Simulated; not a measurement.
## Polymorphs of MoBrF₃

Computed with DFT PBE, scalar-relativistic, plane waves, PAW. All cells share a 420 eV cutoff and Γ-centred k meshes spaced at most about 0.3 Å⁻¹ (about 0.25 or finer for metals, 2π included). Spin is collinear.

Formation energies are uncorrected and refer to the elements' standard structures at the same level (F₂ as a molecule). The references include crystalline Br.

Temperature and zero-point effects are left out. Only the structures computed here compete, so a lower one can exist. No dispersion correction is applied, so the spacing and binding between layers, chains or molecules are poorly described (P4mm), and this can change margins and order among such cells. The reference form of Br is held partly by dispersion forces, which this level lacks. Another magnetic order may lie lower.

Invented guesses were relaxed alike, and ends that match in structure, energy and magnetic state were merged. ΔE counts from the first row. Coordination counts Br or F atoms around Mo (for each partner element, those within 1.25 times its shortest distance or 1.15 times the sum of covalent radii, where it is the nearest in units of that sum or under 1.3; a plus sign parts groups by distance over the sum of covalent radii; the shortest distance is added where it exceeds 1.18 times the sum of covalent radii). The ends were matched against large subsets of the Crystallography Open Database and the Materials Project, so a missing match doesn't prove that a structure is unreported.

```json
{"#": "1", "reached from": "TiPbO3 type (P4mm)", "type and space group": "P4mm (No. 99)", "atoms": "5", "Å³/atom": "20.8", "coordination": "Mo 5+4", "ΔE (meV/atom)": "0", "gap on mesh (eV)": "0.00", "moments": "parallel, 1.0 μB, with smaller opposite ones on Br", "in databases": "no match"}
{"#": "2", "reached from": "NaNbO3 type (Pm-3m)", "type and space group": "cubic perovskite, Pm-3m (No. 221)", "atoms": "5", "Å³/atom": "14.8", "coordination": "Mo 6", "ΔE (meV/atom)": "147", "gap on mesh (eV)": "0.00", "moments": "opposed, unequal moments (Mo +1.6, Br -0.5 μB)", "in databases": "no match"}
{"#": "3", "reached from": "BaTiO3 type (Pm-3m)", "type and space group": "cubic perovskite, Pm-3m (No. 221)", "atoms": "5", "Å³/atom": "19.3", "coordination": "Mo 8 from 4.0 Å", "ΔE (meV/atom)": "1747", "gap on mesh (eV)": "0.00", "moments": "parallel, 4.1 μB, with smaller opposite ones on Br", "in databases": "no match"}
```

The lowest: Space group P4mm (No. 99), tetragonal, a = 3.974 Å, c = 6.580 Å. Mo has 1 F at 1.85 Å, 4 F at 2.00 Å and 4 Br at 3.51 Å; Br is surrounded by 4 F at 3.09 Å, 4 Mo at 3.51 Å, 4 F at 3.85 Å and 4 Br at 3.97 Å; around F on a site of symmetry 4mm lie 1 Mo at 1.85 Å, 4 F at 2.54 Å and 4 Br at 3.85 Å; F on a site of symmetry 2mm has 2 Mo at 2.00 Å, 2 F at 2.54 Å, 4 F at 2.81 Å and 2 Br at 3.09 Å. Its energy over the elements is −1.50 eV/atom. It lies below the elements, which doesn't yet make it stable against other compounds or structures. An observed structure of this formula, if there is one, may be missing.

```cif
data_structure
_symmetry_space_group_name_H-M 'P4mm'
_symmetry_Int_Tables_number 99
_cell_length_a 3.9736
_cell_length_b 3.9736
_cell_length_c 6.5799
_cell_angle_alpha 90.000
_cell_angle_beta 90.000
_cell_angle_gamma 90.000
_cell_volume 103.89
loop_
_atom_site_label
_atom_site_type_symbol
_atom_site_symmetry_multiplicity
_atom_site_Wyckoff_symbol
_atom_site_fract_x
_atom_site_fract_y
_atom_site_fract_z
_atom_site_occupancy
Mo1 Mo 1 b 0.50000 0.50000 0.58422 1
Br1 Br 1 a 0.00000 0.00000 0.90452 1
F1 F 1 b 0.50000 0.50000 0.30381 1
F2 F 2 c 0.50000 0.00000 0.54433 1
```

The second: Space group Pm-3m (No. 221), cubic, a = 4.198 Å. Around Mo lie 6 F at 2.10 Å; around Br lie 12 F at 2.97 Å (long against covalent radii, as for large ions); around F lie 2 Mo at 2.10 Å, 4 Br at 2.97 Å and 8 F at 2.97 Å. Counting Br or F atoms around Mo, the first has Mo 5+4 and the second has Mo 6. Cells relaxed within their symmetry can be saddle points. Some types were kept out of the candidates beforehand, so the set may lack a known form.
